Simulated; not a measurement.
CdCl2 in the CdCl2 structure, relaxed with r2SCAN+rVV10, was run under altered settings. All numbers are computed, without spin polarisation but where a row says otherwise.

```
Cd Cl
1.0
     1.91608    1.10625    5.82365
    -1.91608    1.10625    5.82365
     0.00000   -2.21250    5.82365
Cd Cl
1 2
Cartesian
  0.0000 0.0000 0.0000
  0.0000 0.0000 4.3877
  0.0000 0.0000 13.0832
```

The base run's other keys:
```yaml
kpoints:
  mp_grid: { grid: [4, 4, 4] }
hamiltonian:
  xc: hse06
scf:
  occupations: { method: fixed }
  n_extra_bands: 4
```

It takes 13 iterations with 1453 plane waves at 420 eV and 13 k points, and leaves a mean stress of +1.33 GPa. The gap over this mesh is 4.924 eV. It ran on 4 threads of Arm Neoverse N1, on a shared host.

Outcomes, with energy and stress as changes against the base:
```tsv
setting	outcome	ΔF (meV/atom)	Δ mean stress (GPa)	gap on the mesh (eV)	iterations	wall time
hamiltonian.xc: lc_wpbe	converged	–	-1.6	10.356	15	28 s
hamiltonian.xc: r2scan50 (cutoff then 500 eV)	converged	–	-1.5	7.968	19	37 s
PBE hybrid, exx coeff 0.05, omega 0.3 1/Å	converged	–	+1.0	3.746	10	20 s
scf.mixing.preconditioner: resta	converged	0.0	0.0	4.924	13	22 s
```
A dash marks a value that wasn't obtained or can't be compared. Stress is positive in compression. The base took 22 s.

- hamiltonian.xc: lc_wpbe. The mean stress moves by -1.6 GPa and the gap on the mesh by +5.432 eV (to 10.356). It's another functional on the same cell, so totals aren't comparable.
- hamiltonian.xc: r2scan50. The cutoff follows the functional, from 420 to 500 eV. The mean stress moves by -1.5 GPa and the gap on the mesh by +3.044 eV (to 7.968). It's another functional on the same cell, so totals aren't comparable.
- PBE hybrid, exx coeff 0.05, omega 0.3 1/Å. That is 5 % exact exchange, screened with ω = 0.3 1/Å, against HSE06's 25 % screened at 0.208 1/Å. The mean stress moves by +1.0 GPa and the gap on the mesh by -1.177 eV (to 3.746). Totals of different functionals aren't comparable.

Within 1 meV an atom, 0.1 GPa and 0.005 eV of the base stay: scf.mixing.preconditioner: resta.

Spin-orbit coupling is left out.

The stress of a hybrid is loosely converged in these runs.

The meshes of the hybrids are coarse, so their gaps aren't converged to the digits shown.
